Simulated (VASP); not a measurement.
Ga2PN:

```
Ga N P
1.0
     0.00000   -2.48966   -2.48966
    -2.48966    0.00000   -2.48966
     2.48966    2.48966   -4.97931
Ga N P
2 1 1
Direct
  0.50000 0.50000 0.50000
  0.00000 0.00000 0.00000
  0.87500 0.87500 0.37500
  0.37500 0.37500 0.87500
```

The cell comes from a database or a generator and needn't be the stable form of this composition.

| Property | Result |
| --- | --- |
| Program | VASP 6.6.1 |
| Task | relaxation of cell and atoms |
| Functional | PBE |
| Potentials or basis | VASP PAW PBE potentials, release 64 (Ga_d, N, P) |
| Cutoff | 600 eV |
| k mesh | 8 × 8 × 8 |
| Occupations | gaussian, width 0.02 eV |
| Spin | no spin polarisation |

At the start: pressure 9.4 GPa; volume 15.43 Å³/atom.

How do energy, volume and symmetry change on relaxing?

Over 13 steps the energy falls by 202.3 meV/atom and the volume is 16.16 Å³/atom (+4.7 %); space group R3m (No. 160, to 0.05 Å).

Step by step:
```
step  energy change (eV)  largest force (eV/Å)  pressure (GPa)  volume (Å³)
   1              0.0000                3.9005            9.45        61.73
   2             -0.6636                0.4789           -6.73        70.22
   3             -0.6984                1.0790           -4.66        68.47
   4             -0.7933                0.3550            0.24        64.85
   5             -0.7956                0.2179           -0.30        65.31
   6             -0.7955                0.2204           -1.05        65.38
   7             -0.8055                0.2177            0.42        64.48
   8             -0.8055                0.2217            0.51        64.46
   9             -0.8088                0.0910           -0.02        64.65
  10             -0.8088                0.0738           -0.14        64.67
  11             -0.8092                0.0184            0.07        64.57
  12             -0.8092                0.0212            0.12        64.57
  13             -0.8092                0.0078           -0.02        64.64
```

Final structure:
```
Ga N P
1.0
     0.00000   -2.51756   -2.51756
    -2.51756    0.00000   -2.51756
     2.56057    2.56057   -5.07812
Ga N P
2 1 1
Direct
  0.51048 0.51048 0.46856
  0.98750 0.98750 0.03750
  0.87582 0.87582 0.37254
  0.37620 0.37620 0.87140
```

Run time: the PBE cell relaxation behind this (4 atoms in its input) took 12 min of wall time on one MPI rank of Intel Xeon Platinum 8488C (Sapphire Rapids). The command was `mpirun -np 1 vasp_std > vasp.out`. The host was shared with other jobs.
